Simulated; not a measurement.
A plane-wave DFT run (scalar-relativistic PAW potentials unless the input names others): input and command.

```yaml
crystal:
  lattice:
    - [6.2067067881, 0.0, 0.0]
    - [0.0, 6.2067067881, 0.0]
    - [0.0, 0.0, 6.2067067881]
  atoms:
    - { symbol: Sb, position: [0.0, 0.5, 0.25] }
    - { symbol: Sb, position: [0.0, 0.5, 0.75] }
    - { symbol: Sb, position: [0.25, 0.0, 0.5] }
    - { symbol: Sb, position: [0.75, 0.0, 0.5] }
    - { symbol: Sb, position: [0.5, 0.75, 0.0] }
    - { symbol: Sb, position: [0.5, 0.25, 0.0] }
    - { symbol: I, position: [0.0, 0.0, 0.0] }
    - { symbol: I, position: [0.5, 0.5, 0.5] }
basis:
  ecutwfc: "200 eV"
kpoints:
  mp_grid: { grid: [6, 6, 6] }
hamiltonian:
  xc: pbe
scf:
  occupations: { method: gaussian, width: 0.1 }
  convergence: { dr2_threshold: 1.0e-06 }
output:
  forces: true
  eigenvalues: true
  stress: true
```

```bash
dft run input.yaml --threads 1 --pin off --max-ram 2560MiB --backend cpu --events-out ev --progress --plain --runs-dir out
```

Abridged log:
```
Warning: basis.ecutwfc = 200 eV is below the records' recommended 420 eV, and the density's cutoff is lower with it unless basis.ecutrho_ratio is high enough to keep the records' density cutoff: compare with a run at a higher cutoff
Warning: scf.convergence.dr2_threshold = 1e-6 eV is looser than this run's default, which is 1e-7 eV or tighter. The error in the forces grows as the threshold's square root, so leave the key out unless less accurate forces are enough
Warning: output.stress: scf.convergence.dr2_threshold = 1e-6 eV is looser than the 8e-10 eV advised for a printed stress (1e-10 eV for each atom of the cell: 8). ...
Basis set: ecut = 200 eV, 1551 PW (Γ), exchange–correlation on 60×60×60 points (8 copies of the dense FFT grid, shifted against one another)
Bands: 75, of which v1, the nominal top of the filled ones, is band 62 counted from 1 (61 counted from 0)
Symmetry: 48 space group operations
k-points: 20 of 216
SCF iter   1: F=—  HF=-53853.189140 eV  |F-HF|=—  |Δ(HF+E_count)|=         —  Δρ=7.27e-2  dr2=5.64e0  ethr=1.77e-3  ⟨swp⟩=9.9  Hψ=6311  notcnv=0  defer=8
SCF iter   2: F=—  HF=-53849.102718 eV  |F-HF|=—  |Δ(HF+E_count)|=    4.09e0  Δρ=3.20e-2  dr2=1.01e0  ethr=1.77e-3  ⟨swp⟩=2.1  Hψ=3157  notcnv=0  defer=85
SCF iter   3: F=—  HF=-53848.484062 eV  |F-HF|=—  |Δ(HF+E_count)|=   6.19e-1  Δρ=4.29e-3  dr2=2.25e-2  ethr=8.14e-4  ⟨swp⟩=2.0  Hψ=2830  notcnv=0  defer=85
SCF iter   4: F=—  HF=-53848.479090 eV  |F-HF|=—  |Δ(HF+E_count)|=   4.97e-3  Δρ=4.13e-4  dr2=2.56e-4  ethr=1.82e-5  ⟨swp⟩=2.7  Hψ=2578  notcnv=0  defer=85
SCF iter   5: F=—  HF=-53848.479014 eV  |F-HF|=—  |Δ(HF+E_count)|=   7.55e-5  Δρ=8.47e-5  dr2=2.15e-5  ethr=2.06e-7  ⟨swp⟩=2.0  Hψ=1853  notcnv=0  defer=85
SCF iter   6: F=—  HF=-53848.479018 eV  |F-HF|=—  |Δ(HF+E_count)|=   4.22e-6  Δρ=3.09e-5  dr2=3.85e-6  ethr=1.74e-8  ⟨swp⟩=2.5  Hψ=2286  notcnv=0  defer=85
SCF iter   7: F=-53848.479018 eV  HF=-53848.479018 eV  |F-HF|=9.63e-8  |Δ(HF+E_count)|=   2.11e-7  Δρ=6.22e-6  dr2=1.47e-7  ethr=8.06e-10  ⟨swp⟩=11.1  Hψ=6238  notcnv=0
SCF 1 converged in 7 iterations: F = -53848.479018 eV  dr2 = 1.47e-7
SCF converged after 7 iterations
Free energy (F): -53848.479018 eV
Harris-Foulkes:  -53848.479018 eV  (|F-HF|=9.63e-8)
Internal energy: -53848.435922 eV  (E = F + TS)
E sigma→0 (E₀):  -53848.457470 eV
Entropy (-TS):   -0.043095 eV (-5.387 meV/atom)
Fermi energy:    10.353402 eV
--- Forces (eV/Å), atoms counted from 1 ---
  atom   1  Sb     0.00000000     0.00000000     0.00000000
  atom   2  Sb     0.00000000     0.00000000     0.00000000
  atom   3  Sb     0.00000000     0.00000000     0.00000000
  atom   4  Sb     0.00000000     0.00000000     0.00000000
  atom   5  Sb     0.00000000     0.00000000     0.00000000
  atom   6  Sb     0.00000000     0.00000000     0.00000000
  atom   7  I      0.00000000     0.00000000     0.00000000
  atom   8  I      0.00000000     0.00000000     0.00000000
--- Stress (GPa, compression-positive) ---
        1.530208       0.000000       0.000000
        0.000000       1.530208       0.000000
        0.000000       0.000000       1.530208
  P = ⅓ Tr σ = 1.5302 GPa (15.302 kbar)
```

Apart from outputs, empty bands and the relaxation, which only the reference makes, the input differs from a reference run on usual settings in basis.ecutwfc: 420 → "200 eV"; scf.convergence.dr2_threshold: not typed → 1e-06. The reference, at the same geometry, ended its own course with pressure -0.02 GPa, largest force 0.000 eV/Å, no gap on the mesh. This run converged in 7 SCF iterations with an energy at zero smearing 10.0 eV/atom above the reference's, pressure 1.53 GPa, largest force 0.000 eV/Å, no gap on the mesh. Its cutoff is looser than usual, and the result moved.

Time: 5.9 s on 1 thread of Intel(R) Xeon(R) 6975P-C (Granite Rapids), on a shared host, peak memory 0.45 GiB.